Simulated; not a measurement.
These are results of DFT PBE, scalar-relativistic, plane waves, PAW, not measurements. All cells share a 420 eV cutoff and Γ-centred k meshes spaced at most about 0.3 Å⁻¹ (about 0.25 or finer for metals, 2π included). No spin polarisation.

Temperature and zero-point effects are left out.

Two relaxed structures of Nb3Te2Mo:

A.

Space group Pmma (No. 51). a = 4.865 Å, b = 4.864 Å, c = 11.251 Å, α = 90.00°, β = 90.00°, γ = 90.00°
| atom | site | symmetry | x | y | z |
| --- | --- | --- | --- | --- | --- |
| Nb | 2f | mm2 | 0.7500 | 0.5000 | 0.0670 |
| Nb | 2e | mm2 | 0.2500 | 0.0000 | 0.7987 |
| Nb | 2f | mm2 | 0.7500 | 0.5000 | 0.7971 |
| Te | 2e | mm2 | 0.7500 | 0.0000 | 0.6605 |
| Te | 2f | mm2 | 0.7500 | 0.5000 | 0.3399 |
| Mo | 2e | mm2 | 0.7500 | 0.0000 | 0.9322 |

B.

Space group P4mm (No. 99). a = 3.428 Å, b = 3.428 Å, c = 11.340 Å, α = 90.00°, β = 90.00°, γ = 90.00°
```
atom  site  symmetry       x       y       z
  Nb    1a       4mm  0.0000  0.0000  0.5850
  Nb    1b       4mm  0.5000  0.5000  0.1818
  Nb    1a       4mm  0.0000  0.0000  0.3191
  Te    1a       4mm  0.0000  0.0000  0.0453
  Te    1b       4mm  0.5000  0.5000  0.7249
  Mo    1b       4mm  0.5000  0.5000  0.4539
```

Problem. Which is lower in energy, and by how much?

Solution. B is lower, by 8 meV/atom. A has space group Pmma (No. 51), 22.2 Å³/atom and no gap on its mesh; B has space group P4mm (No. 99), 22.2 Å³/atom and no gap. Counting Te atoms around Mo and Nb (those within 1.25 times the shortest such distance or 1.15 times the sum of covalent radii; a slash parts the counts of unlike sites), A and B both have Nb 1/4, Mo 1. Both come from invented guesses.

The k mesh leaves some 4 meV/atom of noise in the energy of each metallic cell. Weakly bound directions are ill-defined at this level, which has no dispersion term (Pmma, P4mm), and this can change margins and order among such cells. These runs have no spin–orbit coupling, which can matter for Te. Cells relaxed within their symmetry can be saddle points.
